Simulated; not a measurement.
# GaSb: the cost of one run

Computed with an electronic-structure code (DFT PBE+D3(BJ), scalar-relativistic, plane waves, PAW, unless a step's input says otherwise).

1 further run of the same task is left out (it didn't finish).

## Step 1: The starting structure

Symmetry: P1, No. 1, triclinic system. Conventional cell: a = 4.349 Å, b = 4.349 Å, c = 18.910 Å, α = 90.00°, β = 90.00°, γ = 120.00°. Ga (site symmetry 1) is surrounded by 3 Sb at 2.61 Å. Sb (site symmetry 1) has 3 Ga at 2.61 Å as nearest neighbours.

Structure file:

```cif
data_structure
_symmetry_space_group_name_H-M 'P 1'
_symmetry_Int_Tables_number 1
_cell_length_a 4.3492
_cell_length_b 4.3492
_cell_length_c 18.9103
_cell_angle_alpha 90.000
_cell_angle_beta 90.000
_cell_angle_gamma 120.000
_cell_volume 309.77
loop_
_atom_site_label
_atom_site_type_symbol
_atom_site_fract_x
_atom_site_fract_y
_atom_site_fract_z
_atom_site_occupancy
Ga1 Ga 0.33333 0.66667 0.27525 1
Sb1 Sb 0.66667 0.33333 0.23797 1
Ga2 Ga 0.33333 0.00000 0.49763 1
Sb2 Sb 0.66667 0.66667 0.46034 1
```

This is the geometry of the first run shown, built on a cell relaxed beforehand with the same method.

## Step 2: What is varied

Atoms count from 1 in the order of the input.

The upper layer of a bilayer is slid along a line and lifted, both layers rigid.

The axes are (1) slide of the upper layer along the first surface vector, from Sb4 above Ga1: 6 values from 0.00 to 3.62 Å, periodic; (2) distance between the facing planes of atoms: 6 values from 3.50 to 5.30 Å.

Nothing else is relaxed. Energies count from the two layers apart. Points are written as (first, second).

## Step 3: Point (1.45 Å, 3.50 Å)

The cell repeats along c, and a dipole correction in the vacuum removes the field between the copies.

input.yaml

```yaml
crystal:
  lattice:
    - [4.3491655765, 0.0, 0.0]
    - [-2.1745827882, 3.7664878745, 0.0]
    - [0.0, 0.0, 18.910290391]
  atoms:
    - { symbol: Ga, position: [0.3333333333, 0.6666666667, 0.2752546411] }
    - { symbol: Sb, position: [0.6666666667, 0.3333333333, 0.2379656741] }
    - { symbol: Ga, position: [0.3333333333, 1.0, 0.4976280214] }
    - { symbol: Sb, position: [0.6666666667, 0.6666666667, 0.4603390543] }
basis:
  ecutwfc: 420
kpoints:
  mp_grid: { grid: [6, 6, 1] }
hamiltonian:
  xc: pbe
  pseudopotentials: { kind: paw, paw: { folder: soft_1 } }
  dispersion: d3bj
scf:
  occupations: { method: gaussian, width: 0.05 }
output:
  forces: true
  eigenvalues: true
efield:
  axis: 3
  dipole_correction: true
  ramp_width: 0.04
```

The run is started by

```console
dft run input.yaml --threads 1 --pin off --max-ram 3072MiB --backend cpu --events-out ev --progress --plain --runs-dir out
```

Q: Estimate wall time and peak memory on 1 thread of Arm Neoverse V2, shared host.

About 20 s, with a peak of 0.5 GiB.
